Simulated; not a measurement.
CsVCoN3: competing structures

Theory: DFT PBE, scalar-relativistic, plane waves, PAW. All cells share a 420 eV cutoff and Γ-centred k meshes spaced at most about 0.3 Å⁻¹ (about 0.25 or finer for metals, 2π included). Spin is collinear.

Energies over the elements count from the elements' standard structures at the same level (N₂ as a molecule), with no fitted energy shifts.

Temperature and zero-point effects are left out. The comparison covers the computed candidates alone. Another magnetic order may lie lower.

Invented guesses were relaxed alike, and ends that match in structure, energy and magnetic state were merged. ΔE counts from the first row. Coordination counts N atoms around Co, Cs and V (those within 1.25 times the shortest such distance or 1.15 times the sum of covalent radii; a plus sign parts nearer from farther groups).

```csv
#,reached from,type and space group,atoms,Å³/atom,coordination,ΔE (meV/atom),gap on mesh (eV),moments
1,random cell,P4mm (No. 99),6,17.2,"Cs 4, V 1+4, Co 4",0,0.00,"parallel, 1.1 μB"
2,LaAlCuNi3 type (P-6m2),P-6m2 (No. 187),6,12.6,"Cs 12, V 6, Co 6",764,0.00,"parallel, 2.4 μB"
3,random cell,P4/mmm (No. 123),6,19.0,"Cs 4, V 4, Co 4",870,0.00,"parallel, 1.9 μB"
```

The lowest: Space group P4mm (No. 99), tetragonal, a = 3.764 Å, c = 7.265 Å. Cs is surrounded by 4 N at 3.02 Å, 1 Co at 3.52 Å, 1 Co at 3.74 Å, 4 Cs at 3.76 Å, 4 N at 4.00 Å, 4 V at 4.05 Å and 4 N at 4.18 Å; around V lie 1 N at 1.63 Å, 4 N at 2.00 Å, 4 Co at 2.75 Å, 4 V at 3.76 Å and 4 Cs at 4.05 Å; around Co lie 4 N at 1.88 Å, 4 V at 2.75 Å, 1 Cs at 3.52 Å, 4 N at 3.53 Å, 1 Cs at 3.74 Å and 4 Co at 3.76 Å; N on a site of symmetry 4mm has 1 V at 1.63 Å, 4 N at 2.98 Å and 4 Cs at 3.02 Å; around N on a site of symmetry 2mm lie 2 Co at 1.88 Å and 2 V at 2.00 Å. Its energy over the elements is −0.24 eV/atom. A negative formation energy is needed for stability but isn't enough: competing phases decide. An observed structure of this formula, if there is one, may be missing.

```cif
data_structure
_symmetry_space_group_name_H-M 'P4mm'
_symmetry_Int_Tables_number 99
_cell_length_a 3.7636
_cell_length_b 3.7636
_cell_length_c 7.2646
_cell_angle_alpha 90.000
_cell_angle_beta 90.000
_cell_angle_gamma 90.000
_cell_volume 102.90
loop_
_atom_site_label
_atom_site_type_symbol
_atom_site_symmetry_multiplicity
_atom_site_Wyckoff_symbol
_atom_site_fract_x
_atom_site_fract_y
_atom_site_fract_z
_atom_site_occupancy
Cs1 Cs 1 b 0.50000 0.50000 0.81114 1
V1 V 1 a 0.00000 0.00000 0.23128 1
Co1 Co 1 b 0.50000 0.50000 0.32652 1
N1 N 1 a 0.00000 0.00000 0.00721 1
N2 N 2 c 0.50000 0.00000 0.32562 1
```

The second: Space group P-6m2 (No. 187), hexagonal, a = 5.604 Å, c = 2.786 Å. Cs has 2 Cs at 2.79 Å, 12 N at 3.13 Å, 3 V at 3.24 Å and 3 Co at 3.24 Å; V is surrounded by 6 N at 2.05 Å, 2 V at 2.79 Å, 3 Cs at 3.24 Å, 3 Co at 3.24 Å, 6 Cs at 4.27 Å and 6 Co at 4.27 Å; Co has 6 N at 2.22 Å, 2 Co at 2.79 Å, 3 V at 3.24 Å and 3 Cs at 3.24 Å; N is surrounded by 2 V at 2.05 Å, 2 Co at 2.22 Å, 2 N at 2.60 Å, 2 N at 2.79 Å, 2 N at 3.00 Å and 4 Cs at 3.13 Å. Counting N atoms around Co, Cs and V, the first has Cs 4, V 1+4, Co 4 and the second has Cs 12, V 6, Co 6. Cells relaxed within their symmetry can be saddle points.

Space group P-6m2 (No. 187). a = 5.604 Å, b = 5.604 Å, c = 2.786 Å, α = 90.00°, β = 90.00°, γ = 120.00°
```json
{"atom": "Cs", "site": "1e", "symmetry": "-6m2", "x": "0.6667", "y": "0.3333", "z": "0.0000"}
{"atom": "V", "site": "1c", "symmetry": "-6m2", "x": "0.3333", "y": "0.6667", "z": "0.0000"}
{"atom": "Co", "site": "1a", "symmetry": "-6m2", "x": "0.0000", "y": "0.0000", "z": "0.0000"}
{"atom": "N", "site": "3k", "symmetry": "mm2", "x": "0.6431", "y": "0.8216", "z": "0.5000"}
```

Some structure types and database cells were kept out of the candidates from the start, so a known form may be missing.
